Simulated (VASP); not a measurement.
# CuAu: spin susceptibility from a Zeeman field

CuAu, P4/mmm (no. 123), 2 atoms in the cell. LDA, Zeeman field on the spins; PAW potentials Au, Cu (LDA set).

BEXT (eV): 0.005.

## Input

INCAR.step1:
```
PREC     = Accurate       # precision mode
ENCUT    = 600            # plane-wave cutoff, eV
EDIFF    = 1E-8           # SCF threshold, eV
NELM     = 200            # most SCF steps
ALGO     = Normal         # electronic algorithm
ISMEAR   = -5             # smearing method
SIGMA    = 0.1            # smearing width, eV
LREAL    = F              # projectors in reciprocal space
LASPH    = T              # aspherical terms in the spheres
LMAXMIX  = 4              # l up to which the mixer works
LORBIT   = 11             # projections on sites
LWAVE    = F              # write WAVECAR
LCHARG   = T              # write CHGCAR
GGA      = CA             # functional
VOSKOWN  = 1            
ISPIN    = 2              # spin polarisation
MAGMOM   = 2*0            # initial moments
NBANDS   = 19             # bands
```

INCAR.step2, as INCAR.step1 but for:
```
- LCHARG = T
+ LCHARG = F
+ BEXT = -0.005
+ ICHARG = 11
```

INCAR.step3, as INCAR.step2 but for:
```
- BEXT = -0.005
+ BEXT = 0.005
```

INCAR.step4, as INCAR.step3 but for:
```
- BEXT = 0.005
- ICHARG = 11
+ BEXT = -0.005
+ ICHARG = 1
```

INCAR.step5, as INCAR.step4 but for:
```
- BEXT = -0.005
+ BEXT = 0.005
```

KPOINTS:
```
Automatic mesh
0
Gamma
  28 28 22
  0 0 0
```

POSCAR:
```
CuAu
1.0
    2.8107494552      0.0000000000      0.0000000000
    0.0000000000      2.8107494552      0.0000000000
    0.0000000000      0.0000000000      3.6850000000
Au Cu
1 1
Direct
    0.0000000000      0.0000000000      0.0000000000
    0.5000000000      0.5000000000      0.5000000000
```

Commands (each step's output is kept before the next begins):
```
cat potpaw_LDA.64/Au/POTCAR potpaw_LDA.64/Cu/POTCAR > POTCAR
cp INCAR.step1 INCAR
mpirun -np 4 vasp_std > vasp.out
cp INCAR.step2 INCAR
mpirun -np 4 vasp_std > vasp.out
cp INCAR.step3 INCAR
mpirun -np 4 vasp_std > vasp.out
cp INCAR.step4 INCAR
mpirun -np 4 vasp_std > vasp.out
cp INCAR.step5 INCAR
mpirun -np 4 vasp_std > vasp.out
```

## Result

- Spin response (muB per atom per eV): 0.34
- Stoner enhancement: 1.09
- Spin susceptibility (1e-6 emu per mole of atoms): 11

Spin moment in the field:

| BEXT (eV) | Density fixed (muB) | Density relaxed (muB) |
|---|---|---|
| -0.005 | 0.0031 | 0.0034 |
| 0.005 | -0.0031 | -0.0034 |

BEXT raises the spin-up levels and lowers the spin-down ones by its value.

Limits: Spin-orbit coupling isn't included.

VASP 6.6.1 took 2437 s on 4 cores (Intel Xeon Platinum 8259CL @ 2.50GHz (Skylake/Cascade Lake)), a shared host.
